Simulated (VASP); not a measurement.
## VASP 6.6.1 run: MgSe

INCAR

```
PREC = Accurate
GGA = 91
NELM = 63
LCHARG = .FALSE.
LWAVE = .FALSE.
ISIF = 2
LASPH = .TRUE.
ENCUT = 250
NBANDS = 11
NSW = 0
LREAL = .FALSE.
SIGMA = 0.02
ISMEAR = -1
IBRION = -1
EDIFF = 1E-7
```

KPOINTS

```
KPOINTS created by Atomic Simulation Environment
0
Gamma
8 8 8
0 0 0
```

POSCAR

```
Mg Se
 1.0000000000000000
     0.0000000000000000    2.9140706564999999    2.9140706564999999
     2.9140706564999999    0.0000000000000000    2.9140706564999999
     2.9140706564999999    2.9140706564999999    0.0000000000000000
 Mg  Se
   1   1
Cartesian
  0.0000000000000000  0.0000000000000000  0.0000000000000000
  1.4570353282499999  1.4570353282499999  1.4570353282499999
```

The recommended PBE PAW datasets give the neutral cell 8 valence electrons.

Command

```
mpirun -np 1 vasp_std
```

Task: Predict the outcome of this run.

Result: It converged. Results: gap between bands v and c on the k mesh 2.91 eV; least direct gap on the k mesh 2.91 eV; pressure 4.3 GPa. Band v is the last that the valence electrons fill when counted band by band, and c is the next.

OSZICAR

```
N       E                     dE             d eps       ncg     rms          rms(c)
DAV:   1     0.139012986167E+02    0.13901E+02   -0.22403E+03   646   0.304E+02
DAV:   2    -0.694738171433E+01   -0.20849E+02   -0.20257E+02   767   0.748E+01
DAV:   3    -0.787792421065E+01   -0.93054E+00   -0.92994E+00   778   0.168E+01
DAV:   4    -0.788231740767E+01   -0.43932E-02   -0.43930E-02   769   0.144E+00
DAV:   5    -0.788234079198E+01   -0.23384E-04   -0.23384E-04   785   0.969E-02    0.314E+00
DAV:   6    -0.756115146507E+01    0.32119E+00   -0.65004E-01   683   0.289E+00    0.195E+00
DAV:   7    -0.752383027825E+01    0.37321E-01   -0.25609E-01   722   0.194E+00    0.108E+00
DAV:   8    -0.752797741334E+01   -0.41471E-02   -0.11686E-02   713   0.556E-01    0.396E-01
DAV:   9    -0.752777255243E+01    0.20486E-03   -0.44958E-04   749   0.990E-02    0.200E-01
DAV:  10    -0.752783966584E+01   -0.67113E-04   -0.37771E-04   698   0.806E-02    0.203E-02
DAV:  11    -0.752784420151E+01   -0.45357E-05   -0.42681E-05   731   0.253E-02    0.230E-02
DAV:  12    -0.752784539702E+01   -0.11955E-05   -0.31785E-06   761   0.796E-03    0.184E-03
DAV:  13    -0.752784540219E+01   -0.51749E-08   -0.43793E-08   687   0.108E-03
   1 F= -.75278454E+01 E0= -.75278454E+01  d E =-.333997E-10
```

Standard output (part)

```
POSCAR found type information on POSCAR MgSe
 POSCAR found :  2 types and       2 ions
 LDA part: xc-table for (Slater(with rela. corr.)+CA(PZ))
 , standard interpolation
 POSCAR, INCAR and KPOINTS ok, starting setup
 WAVECAR not read
 entering main loop
```

On sound settings PBE gives a gap of 2.91 eV on its mesh and a pressure of 4.5 GPa for the intended cell.

Run time: the VASP run behind this (2 atoms in its input) needed 5.2 s of wall time on one MPI rank of Intel Xeon Platinum 8488C. The host was shared with other jobs, which can slow a run.
